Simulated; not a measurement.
## Two states of GdSi

```yaml
crystal:
  lattice:
    - [-4.10906, -0.10418, 0.01700]
    - [-0.12230, -4.84001, 0.04973]
    - [0.03768, 2.36153, 5.61587]
  atoms:
    - { symbol: Si, position: [0.71135, 0.07285, 0.14039] }
    - { symbol: Si, position: [0.21633, 0.96239, 0.88329] }
    - { symbol: Gd, position: [0.72710, 0.37382, 0.73084] }
    - { symbol: Gd, position: [0.26686, 0.60315, 0.29737] }
```

Method: PBE; PAW, plane waves to 420 eV, 5×4×3 (shifted by 0, 0, 0.5 steps) mesh, fermi-dirac occupations (width 0.0794 eV), atoms fixed.

State A: Gd3 up, Gd4 down (collinear spin). State B: Gd3 up, Gd4 up (collinear spin).

Q: Which state is lower, and how do they differ?

A: State B is lower by 21.8 meV an atom at zero smearing; in free energy at this smearing B lies -20.4 meV an atom from A.

```json
{"state": "A", "free energy (meV/atom)": "20.4", "largest moment in a small sphere (μB)": "6.96", "net moment (μB/cell)": "0.00", "gap on mesh (eV)": "metal", "pressure (GPa)": "-9.4", "largest force (eV/Å)": "1.14"}
{"state": "B", "free energy (meV/atom)": "0.0", "largest moment in a small sphere (μB)": "7.10", "net moment (μB/cell)": "14.97", "gap on mesh (eV)": "metal", "pressure (GPa)": "-9.3", "largest force (eV/Å)": "1.08"}
```

Origin: a cell with some sites substituted, so it need not be a known compound. Caveats: the k mesh is coarse if the cell is a metal; f shells without a U or exact exchange are poorly placed.

Run times: of two timed runs behind this (inputs of 4 atoms), the shorter took 42 s of wall time and the longer 46 s, on one thread (processor not recorded). Launch command: `dft run input.yaml --threads 1 --pin off --max-ram 2560MiB --backend cpu --events-out ev --progress --plain --runs-dir out`. The program was a development build.
